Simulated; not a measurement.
Runs of the program on NaVSe2. It takes space group R-3m (No. 166, trigonal). Conventional cell: a = 3.852 Å, b = 3.852 Å, c = 20.975 Å, α = 90.00°, β = 90.00°, γ = 120.00°. Around Na (site symmetry -3m) lie 6 Se at 3.06 Å. V (site symmetry -3m) has 6 Se at 2.63 Å as nearest neighbours. Se (site symmetry 3m) is surrounded by 3 V at 2.63 Å. The cell comes from a database or a generator and needn't be the stable form of this composition.

```csv
level,spin,U,fixed moment (μB),gap on the mesh (eV),pressure (GPa),moment (μB),largest force (eV/Å)
PBE+U,"collinear, program default start",V d U = 4 eV,0,-,-0.1,0.00,(c)
LDA+U,"collinear, program default start",V d U = 8 eV,0,-,(b),0.00,0.31
PBE+U,"collinear, ferromagnetic start",V d U = 4 eV,-,1.24,(a),2.00,0.31
LDA+U,"collinear, random start",V d U = 3 eV,-,0.46,-4.9,2.00,0.07
```

Alike in all rows: task single point; potentials or basis built-in PAW; cell as given; k mesh 6 × 6 × 6; cutoff (eV) 420; smearing gaussian 0.05 eV.

Problem. Fill in the values left out.

Solution. (a) 0.5; (b) -2.3; (c) 0.33.

Caveats: the magnetic or orbital state may not be the lowest; the total moment is fixed, so each spin has its own Fermi level (some runs); the thresholds are loose for stress (some runs); the PAW data sets come from PBE, with cores solved anew for the run's functional, which leaves a small shift of forces and pressure (some runs).

A k mesh can miss the band edges, and the runs leave out spin-orbit coupling on Se.

Wall time of the runs with 4 atoms in the input: LDA+U single point (2 runs), 4 to 15 min each; PBE+U single point (2 runs), 87 s to 20 min each. They ran on 2 threads of Arm Neoverse V1. Launch command: `dft run input.yaml --threads 2 --pin off --max-ram 5632MiB --backend cpu --events-out ev --progress --plain --runs-dir out`. This isn't a like-for-like benchmark. The hosts were shared with other jobs. The program was a development build.
